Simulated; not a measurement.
# SiRu: response to a displaced atom

SiRu is deformed so: atom 2 (Si) moved by (0.000, 0.000, 0.080) Å. What stress and forces result, by LAPW, PAW and all-electron datasets made for the crystal?

Program: an electronic-structure code. Level of theory: DFT PBE, scalar-relativistic. These are calculated values, not measurements.

2 further runs of the same task are left out: 1 that didn't finish, 1 set aside as unsound or not needed.

## 1. Starting point

Symmetry: Fm-3m, No. 225, cubic system. Conventional cell: a = 4.886 Å, b = 4.886 Å, c = 4.886 Å, α = 90.00°, β = 90.00°, γ = 90.00°. Around Ru (site symmetry m-3m) lie 6 Si at 2.44 Å. Si (site symmetry m-3m) has 6 Ru at 2.44 Å as nearest neighbours.

Coordinates:

```cif
data_structure
_symmetry_space_group_name_H-M 'P 1'
_symmetry_Int_Tables_number 1
_cell_length_a 3.4548
_cell_length_b 3.4548
_cell_length_c 3.4548
_cell_angle_alpha 60.000
_cell_angle_beta 60.000
_cell_angle_gamma 60.000
_cell_volume 29.16
loop_
_atom_site_label
_atom_site_type_symbol
_atom_site_fract_x
_atom_site_fract_y
_atom_site_fract_z
_atom_site_occupancy
Ru1 Ru 0.00000 0.00000 0.00000 1
Si1 Si 0.50000 0.50000 0.50000 1
```

Atoms are numbered in the order of the input: Ru1, Si2.

## 2. The deformed structure

Space group Fm-3m before, I4mm after.

## 3. LAPW, all electrons

Contents of input.yaml:

```yaml
crystal:
  lattice:
    - [0.0, 2.4429284938, 2.4429284938]
    - [2.4429284938, 0.0, 2.4429284938]
    - [2.4429284938, 2.4429284938, 0.0]
  atoms:
    - { symbol: Ru, position: [0.0, 0.0, 0.0] }
    - { symbol: Si, position: [0.5163737908, 0.5163737908, 0.4836262092] }
kpoints:
  mp_grid: { grid: [12, 12, 12] }
scf:
  occupations: { method: fermi_dirac, width: 0.08 }
hamiltonian:
  xc: pbe
  pseudopotentials: { kind: all_electron, lapw: { basis_error: 0.001 } }
output:
  forces: true
  stress: true
  eigenvalues: true
```

Started as:

```sh
$ dft run input.yaml --threads 1 --pin off --max-ram 2048MiB --backend cpu --events-out ev --progress --plain --runs-dir out
```

The log of the run, shortened:

```text
LAPW: plane waves up to 8.784 Å⁻¹, error target 1.0e-3 eV per atom; small_component_spin mean_spin; Si in spheres of 1.065 Å, 12 of its electrons in bands, Dirac shells []; Ru in spheres of 1.297 Å, 32 of its electrons in bands, Dirac shells []
[...]
Pseudopotentials: kind: all_electron
Pseudopotential: Ru, LAPW, valence charge 32, Koelling and Harmon's equation, gaussian nucleus
Pseudopotential: Si, LAPW, valence charge 12, Koelling and Harmon's equation, gaussian nucleus
Functional definition: PBE
[...]
Crystal: 2 atoms, lattice volume = 29.158 Å³
Basis set: ecut = 293.9659395552304 eV, 331 PW (Γ), exchange–correlation at level 2
Bands: 27, of which v1, the nominal top of the filled ones, is band 22 counted from 1 (21 counted from 0)
Symmetry: 8 space group operations
Space group: I4mm (ITA 107), of the structure as read, at distance tolerance 3.1e-5 Å
k-points: 163 of 1728 (time reversal used)
[...]
SCF iter   1: F=—  HF=-131187.757338 eV  |F-HF|=—  |Δ(HF+E_count)|=         —  Δρ=3.91e-2  dr2=5.10e-1  ethr=1.15e-3  ⟨swp⟩=2.0  Hψ=27780  notcnv=0
[...]
the basis was enlarged: its passes take 102.4 KiB over the memory plan, 1 of 1 planned eigensolver slots
[...]
SCF iter   9: F=-131187.394357 eV  HF=-131187.394358 eV  |F-HF|=3.45e-8  |Δ(HF+E_count)|=   9.44e-8  Δρ=8.11e-6  dr2=2.38e-8  ethr=9.22e-10  ⟨swp⟩=2.0  Hψ=12479  notcnv=0
[...]
SCF converged after 9 iterations
Free energy (F): -131187.394357 eV
[...]
E sigma→0 (E₀):  -131187.385413 eV
Entropy (-TS):   -0.017889 eV (-8.944 meV/atom)
Fermi energy:    17.765105 eV
[...]
--- Forces (eV/Å), atoms counted from 1 ---
  atom   1  Ru     0.00000000     0.00000000     0.39332269
  atom   2  Si    -0.00000000    -0.00000000    -0.39331998
[...]
--- Stress (GPa, compression-positive) ---
       -0.181683       0.000000       0.000000
        0.000000      -0.181683       0.000000
        0.000000       0.000000       1.893613
  P = ⅓ Tr σ = 0.5101 GPa (5.101 kbar)
--- Band table (eV; the first three rows and the last of 163) ---
[...]
```

Wall time 60 s (1 thread, shared host).

Read from it: pressure 0.51 GPa; no gap; largest force 0.393 eV/Å.

## 4. Frozen-core PAW

Changes to input.yaml since step 3:

```diff
@@ -14,3 +14,3 @@
   xc: pbe
-  pseudopotentials: { kind: all_electron, lapw: { basis_error: 0.001 } }
+  pseudopotentials: { kind: paw }
 output:
@@ -19 +19,2 @@
   eigenvalues: true
+  efg: { contact_densities: true }
```

Started as:

```sh
$ dft run input.yaml --threads 1 --pin off --max-ram 2048MiB --backend cpu --events-out ev --progress --plain --runs-dir out
```

The log of the run, shortened:

```text
Ru: output.efg is read without spin–orbit coupling, which moves field gradients at and beside such atoms by some per cent and up to a factor of two; PAW files take it under magnetization.noncollinear and magnetization.spin_orbit
[...]
Pseudopotentials: kind: paw
Pseudopotential: Ru, paw, valence charge 16, recommended cutoff 420 eV (normal)
Pseudopotential: Si, paw, valence charge 4, recommended cutoff 420 eV (normal)
[... 1 set-up line as earlier in the session ...]
[...]
Crystal: 2 atoms, lattice volume = 29.158 Å³
Basis set: ecut = 420 eV, 537 PW (Γ), exchange–correlation on 48×48×48 points (8 copies of the dense FFT grid, shifted against one another)
Bands: 14, of which v1, the nominal top of the filled ones, is band 10 counted from 1 (9 counted from 0)
[... 2 set-up lines as earlier in the session ...]
[...]
--- Forces (eV/Å), atoms counted from 1 ---
  atom   1  Ru    -0.00000000    -0.00000000     0.39294169
  atom   2  Si     0.00000000     0.00000000    -0.39290243
[...]
--- Stress (GPa, compression-positive) ---
       -0.183308       0.000000       0.000000
        0.000000      -0.183308       0.000000
        0.000000      -0.000000       1.888835
  P = ⅓ Tr σ = 0.5074 GPa (5.074 kbar)
--- PAW observables at the nuclei: V_zz in 10²¹ V/m², potentials from the cell's mean, atoms counted from 1 ---
  atom   1  Ru V_zz =    -0.225863   η = 0.0000   by run symmetry: allowed
            electrostatic potential = -6798.176904 V   contact ρ = 719451.907499 e/Å³
  atom   2  Si V_zz =    -0.135887   η = 0.0000   by run symmetry: allowed
            electrostatic potential = -1367.934173 V   contact ρ = 12813.249146 e/Å³
--- Band table (eV; the first three rows and the last of 163) ---
  k-point 0: bands = ["-56.4303", "-26.4866", "-26.4840", "-26.4840", "4.2964", "13.1890", "13.1890", "13.2147", "13.4121", "13.4514", "19.0737", "19.0737", "19.1139", "25.6023"]
[...]
```

It took 6.4 s on 1 thread, shared host.

This run gives: pressure 0.51 GPa; no gap; largest force 0.393 eV/Å; Vzz Ru1 -0.23 (η = 0.00), Si2 -0.14 (η = 0.00) (10²¹ V/m²).

## 5. Datasets made for this crystal

Changes to input.yaml since step 4:

```diff
@@ -14,3 +14,3 @@
   xc: pbe
-  pseudopotentials: { kind: paw }
+  pseudopotentials: { kind: all_electron, datasets: crystal }
 output:
```

Started as:

```sh
$ dft run input.yaml --threads 1 --pin off --max-ram 2048MiB --backend cpu --events-out ev --progress --plain --runs-dir out
```

The log of the run, shortened:

```text
[...]
band count auto-derived: 11 (N_el = 12.0; filled up to band 6; 10 by the electrons, moments and atoms)
Ru: output.efg is read without spin–orbit coupling, which moves field gradients at and beside such atoms by some per cent and up to a factor of two; PAW files take it under magnetization.noncollinear and magnetization.spin_orbit
[...]
[... 1 set-up line as earlier in the session ...]
Pseudopotential: Ru, paw, valence charge 16, recommended cutoff 280 eV (normal), Koelling and Harmon's equation, gaussian nucleus
Pseudopotential: Si, paw, valence charge 12, recommended cutoff 280 eV (normal), Koelling and Harmon's equation, gaussian nucleus
[... 1 set-up line as earlier in the session ...]
[...]
Crystal: 2 atoms, lattice volume = 29.158 Å³
Basis set: ecut = 280 eV, 331 PW (Γ), exchange–correlation on 48×48×48 points (8 copies of the dense FFT grid, shifted against one another)
[...]
--- Forces (eV/Å), atoms counted from 1 ---
  atom   1  Ru     0.00000000     0.00000000     0.39338719
  atom   2  Si     0.00000000     0.00000000    -0.39336186
[...]
--- Stress (GPa, compression-positive) ---
       -0.181805       0.000000       0.000000
        0.000000      -0.181805       0.000000
        0.000000       0.000000       1.893855
  P = ⅓ Tr σ = 0.5101 GPa (5.101 kbar)
  It holds what live shells' own plane waves past their cutoff add
--- PAW observables at the nuclei: V_zz in 10²¹ V/m², potentials from the cell's mean, atoms counted from 1 ---
  atom   1  Ru V_zz =    -0.239174   η = 0.0000   by run symmetry: allowed
            electrostatic potential = -6798.250230 V   contact ρ = 719487.277698 e/Å³
  atom   2  Si V_zz =    -0.136083   η = 0.0000   by run symmetry: allowed
            electrostatic potential = -1367.757165 V   contact ρ = 12822.235701 e/Å³
--- Band table (eV; the first three rows and the last of 163) ---
  k-point 0: bands = ["6.1875", "15.0815", "15.0815", "15.1073", "15.3045", "15.3439", "20.9625", "20.9625", "21.0027"]
[...]
```

Run time: 21 s. Hardware: 1 thread, shared host.

Read from it: pressure 0.51 GPa; no gap; largest force 0.393 eV/Å; Vzz Ru1 -0.24 (η = 0.00), Si2 -0.14 (η = 0.00) (10²¹ V/m²).

## 6. Stress and forces compared

Stress (GPa, compression positive):

```
          method     xx     yy    zz    yz    xz    xy
            LAPW  -0.18  -0.18  1.89  0.00  0.00  0.00
             PAW  -0.18  -0.18  1.89  0.00  0.00  0.00
crystal datasets  -0.18  -0.18  1.89  0.00  0.00  0.00
```

Forces (eV/Å):

```
atom  LAPW x  LAPW y  LAPW z  PAW x  PAW y   PAW z  crystal datasets x  crystal datasets y  crystal datasets z
 Ru1   0.000   0.000   0.393  0.000  0.000   0.393               0.000               0.000               0.393
 Si2   0.000   0.000  -0.393  0.000  0.000  -0.393               0.000               0.000              -0.393
```

| method | pressure (GPa) | largest force (eV/Å) | Vzz Ru1 (10²¹ V/m²) | Vzz Si2 (10²¹ V/m²) | SCF cycles, all passes | time |
| --- | --- | --- | --- | --- | --- | --- |
| LAPW | 0.51 | 0.393 | – | – | 9 | 60 s |
| PAW | 0.51 | 0.393 | -0.23 | -0.14 | 6 | 6.4 s |
| crystal datasets | 0.51 | 0.393 | -0.24 | -0.14 | 9 | 21 s |

## 7. Outcome

```
                                 quantity                                           value
                                 pressure  LAPW 0.51, PAW 0.51, crystal datasets 0.51 GPa
largest shear or deviatoric stress (LAPW)                                        1.38 GPa
              force on Si2 along the move                                     -0.393 eV/Å
```

What this shows: Si2 feels a force against its move, a stiffness of 4.92 eV/Å² with all periodic images moving together. No run of the undeformed cell stands beside it, so the pressure holds what the given cell had before the change. PAW: stress within 0.01 GPa of LAPW, forces within 1 meV/Å. Crystal datasets: stress within 0.01 GPa of LAPW, forces within 1 meV/Å.
